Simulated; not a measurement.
Energy ranking of MgCd3Se4 structures

Computed with DFT PBE, scalar-relativistic, plane waves, PAW. Settings: cutoff 420 eV, Γ-centred meshes spaced at most about 0.3 Å⁻¹, and about 0.25 Å⁻¹ or finer for metals (2π included), Gaussian smearing. No spin polarisation.

Formation energies are uncorrected and refer to the elements' standard structures at the same level.

Temperature and zero-point effects are left out. Larger cells and other orderings weren't all tried, so the list isn't exhaustive. For metals, differences of a few meV/atom aren't resolved. Kohn–Sham gaps at this level usually fall short of measured ones. The zero gap of P4/mmm, I4/mmm, Cmmm, Pm-3m may come from the functional, which often closes small gaps. The reference form of Se is held partly by dispersion forces, which this level lacks.

Invented guesses were relaxed alike, and ends that match in structure were merged. ΔE counts from the first row. Coordination counts Se atoms around Cd and Mg (those within 1.25 times the shortest such distance or 1.15 times the sum of covalent radii, 1.27 where that leaves under three). The ends were matched against large subsets of the Crystallography Open Database and the Materials Project, so a missing match doesn't prove that a structure is unreported.

```csv
#,reached from,type and space group,atoms,Å³/atom,coordination,ΔE (meV/atom),gap on mesh (eV),in databases
1,Mg and Cd ordered on zinc blende sites,P-4m2 (No. 115),8,29.0,"Mg 4, Cd 4",0,0.92,no match
2,Mg and Cd ordered on zinc blende sites,P-43m (No. 215),8,29.0,"Mg 4, Cd 4",0,0.99,no match
3,Mg and Cd ordered on rock salt sites,P4/mmm (No. 123),8,23.0,"Mg 6, Cd 6",124,0.00,no match
4,Mg and Cd ordered on rock salt sites,I4/mmm (No. 139),8,23.0,"Mg 6, Cd 6",124,0.00,no match
5,Mg and Cd ordered on rock salt sites,Cmmm (No. 65),8,23.0,"Mg 6, Cd 6",125,0.00,no match
6,Mg and Cd ordered on rock salt sites,Pm-3m (No. 221),8,23.1,"Mg 6, Cd 6",125,0.00,no match
```

The first two are tied within the noise. The first: Space group P-4m2 (No. 115), tetragonal, a = 4.354 Å, c = 12.238 Å. Mg is surrounded by 4 Se at 2.60 Å; Cd on a site of symmetry 2mm is surrounded by 4 Se at 2.68 Å; Cd on a site of symmetry -4m2 is surrounded by 4 Se at 2.68 Å; Se on its first site is surrounded by 4 Cd at 2.68 Å; Se on its second site is surrounded by 2 Mg at 2.60 Å and 2 Cd at 2.68 Å. Its energy over the elements is −0.786 eV/atom. It lies below the elements, which doesn't yet make it stable against other compounds or structures. An observed structure of this formula, if there is one, may be missing.

```cif
data_structure
_symmetry_space_group_name_H-M 'P 1'
_symmetry_Int_Tables_number 1
_cell_length_a 4.3540
_cell_length_b 4.3540
_cell_length_c 12.2378
_cell_angle_alpha 90.000
_cell_angle_beta 90.000
_cell_angle_gamma 90.000
_cell_volume 231.99
loop_
_atom_site_label
_atom_site_type_symbol
_atom_site_fract_x
_atom_site_fract_y
_atom_site_fract_z
_atom_site_occupancy
Mg1 Mg 0.50000 0.50000 0.50000 1
Cd1 Cd 0.00000 0.00000 0.74486 1
Cd2 Cd 0.50000 0.50000 0.00000 1
Cd3 Cd 0.00000 0.00000 0.25514 1
Se1 Se 0.50000 0.00000 0.12753 1
Se2 Se 0.00000 0.50000 0.38319 1
Se3 Se 0.50000 0.00000 0.61681 1
Se4 Se 0.00000 0.50000 0.87247 1
```

The second: Space group P-43m (No. 215), cubic, a = 6.143 Å. Mg has 4 Se at 2.60 Å; Cd is surrounded by 4 Se at 2.68 Å; Se is surrounded by 1 Mg at 2.60 Å and 3 Cd at 2.68 Å. Counting Se atoms around Cd and Mg, the first and the second both have Mg 4, Cd 4. Shaken at random and relaxed again, row 2 came back. Cells without such a test can be saddle points.
